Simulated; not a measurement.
# RbCl: pressure against volume

The task here is to estimate one member of a computed series from the others.

Method: DFT LDA, scalar-relativistic.

### Starting point

The structure is cubic, space group Pm-3m (No. 221). The conventional cell has a = 3.742 Å, b = 3.742 Å, c = 3.742 Å, α = 90.00°, β = 90.00°, γ = 90.00°. Rb (site symmetry m-3m) has 8 Cl at 3.24 Å as nearest neighbours. Cl (site symmetry m-3m) has 8 Rb at 3.24 Å as nearest neighbours.

As a file:

```cif
data_structure
_symmetry_space_group_name_H-M 'P 1'
_symmetry_Int_Tables_number 1
_cell_length_a 3.7420
_cell_length_b 3.7420
_cell_length_c 3.7420
_cell_angle_alpha 90.000
_cell_angle_beta 90.000
_cell_angle_gamma 90.000
_cell_volume 52.40
loop_
_atom_site_label
_atom_site_type_symbol
_atom_site_fract_x
_atom_site_fract_y
_atom_site_fract_z
_atom_site_occupancy
Rb1 Rb 0.00000 0.00000 0.00000 1
Cl1 Cl 0.50000 0.50000 0.50000 1
```

The cell is a deposited one (Crystallography Open Database entry 1011313); the temperature and pressure of the measurement aren't taken into account, and nothing was relaxed.

Atoms are numbered in the order of the input: Rb1, Cl2.

The first run:

The input, input.yaml:

```yaml
crystal:
  lattice:
    - [3.6656112188, 0.0, 0.0]
    - [0.0, 3.6656112188, 0.0]
    - [0.0, 0.0, 3.6656112188]
  atoms:
    - { symbol: Rb, position: [0.0, 0.0, 0.0] }
    - { symbol: Cl, position: [0.5, 0.5, 0.5] }
kpoints:
  mp_grid: { grid: [7, 7, 7] }
  band_path:
    path:
      - [0.0, 0.0, 0.0]
      - [0.0, 0.5, 0.0]
      - [0.5, 0.5, 0.0]
      - [0.0, 0.0, 0.0]
      - [0.5, 0.5, 0.5]
      - [0.0, 0.5, 0.0]
      - [0.5, 0.5, 0.5]
      - [0.5, 0.5, 0.0]
    npoints: 5
scf:
  occupations: { method: fermi_dirac, width: 0.02 }
hamiltonian:
  xc: lda
  pseudopotentials: { kind: all_electron, lapw: { basis_error: 0.00025 } }
output:
  forces: true
  stress: true
  eigenvalues: true
```

On the command line:

```bash
$ dft run input.yaml --threads 1 --pin off --max-ram 3072MiB --backend cpu --events-out ev --progress --plain --runs-dir out
```

Steps of the session up to this table: Volume × 0.94, LAPW; Volume × 0.94, PAW; Volume × 0.94, crystal datasets; Volume × 0.98, LAPW; Volume × 0.98, PAW; Volume × 0.98, crystal datasets; Volume × 1.01, LAPW; Volume × 1.01, PAW; Volume × 1.01, crystal datasets; Volume × 1.04, LAPW; Volume × 1.04, PAW; Volume × 1.04, crystal datasets.

One table of the session follows, with a row left open; its other results are not shown here.

```
          method  volume (Å³/atom)  pressure (GPa)  gap on the k mesh (eV)
            LAPW            24.627            3.30                    5.69
            LAPW            25.675            1.68                    5.45
            LAPW            26.199            1.01                    5.33
            LAPW            26.461            0.70                    5.27
            LAPW            27.247           -0.13                    5.10
             PAW            24.627            3.30                    5.69
             PAW            25.675            1.68                    5.45
             PAW            26.199               ?                       ?
             PAW            26.461            0.70                    5.27
             PAW            27.247           -0.13                    5.10
crystal datasets            24.627            3.30                    5.69
crystal datasets            25.675            1.68                    5.45
crystal datasets            26.199            1.01                    5.33
crystal datasets            26.461            0.70                    5.27
crystal datasets            27.247           -0.13                    5.10
```

Q: Estimate the row for PAW, 26.199 from the others.

**Answer.** pressure (GPa): 1.00; gap on the k mesh (eV): 5.32. In the column «pressure (GPa)» it lies between crystal datasets, 26.461 (0.70) and LAPW, 26.199 (1.01).

Limits of these values: Warnings in the runs' records: gradients without spin orbit, crystal datasets made.

Time and hardware: 15 timed runs behind this (inputs of 2 atoms) took 1.9 to 12 s of wall time each (median 3 s), on one thread of Intel Xeon Platinum 8375C (Ice Lake). The hosts were shared, and the program was a development build.
